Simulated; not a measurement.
Runs of the program on CuTe. Symmetry: Pm-3m, No. 221, cubic system. Conventional cell: a = 3.475 Å, b = 3.475 Å, c = 3.475 Å, α = 90.00°, β = 90.00°, γ = 90.00°. Cu (site symmetry m-3m) is surrounded by 8 Te at 3.01 Å. Te (site symmetry m-3m) has 8 Cu at 3.01 Å as nearest neighbours. The cell comes from a database or a generator and needn't be the stable form of this composition.

```csv
level,spin,U,fixed moment (μB),k mesh,smearing,gap on the mesh (eV),pressure (GPa),moment (μB)
PBE+U,"collinear, ferromagnetic start",Cu d U = 8 eV,1.0,6 × 6 × 6,gaussian 0.05 eV,-,1.6,-
PBE,off,-,-,8 × 8 × 8,fermi-dirac 0.05 eV,none,(b),-
PBEsol+U,"collinear, ferromagnetic start",Cu d U = 8 eV,3.0,6 × 6 × 6,gaussian 0.05 eV,-,(a),-
PBE+U,"collinear, random start",Cu d U = 8 eV,-,6 × 6 × 6,gaussian 0.05 eV,none,1.0,0.00
PBE+U,"collinear, random start",Cu d U = 5 eV,-,6 × 6 × 6,gaussian 0.05 eV,none,0.0,0.00
```

Alike in all rows: task single point; potentials or basis all-electron LAPW, scalar-relativistic; cell as given; cutoff (eV) 202; basis error allowed 0.001 eV/atom.

**Question.** Fill in the values left out.

**Answer.** (a) 8.0; (b) -2.0.

Caveats: the k mesh is thin for a metal, which can move the energy by tens of meV per atom (some runs); U is the effective U less J, on atomic orbitals that reach past the spheres (some runs); the U is typed as a test and isn't derived for this compound (some runs); the total moment is fixed, so each spin has its own Fermi level (some runs); the starting moments weren't kept (some runs).

A k mesh can miss the band edges, and the runs leave out spin-orbit coupling on Te.

A gap of «none» marks a metal or a gap under the smearing width.

Wall times with 2 atoms in the input: PBE single point, 10 s; PBEsol+U single point, 19 s; PBE+U single point (3 runs), 15 to 21 s each. They ran on one thread of Arm Neoverse V2. Launch command: `dft run input.yaml --threads 1 --pin off --max-ram 3072MiB --backend cpu --events-out ev --progress --plain --runs-dir out`. The times give a sense of scale, and aren't a controlled comparison. The hosts were shared with other jobs. The program was a development build.
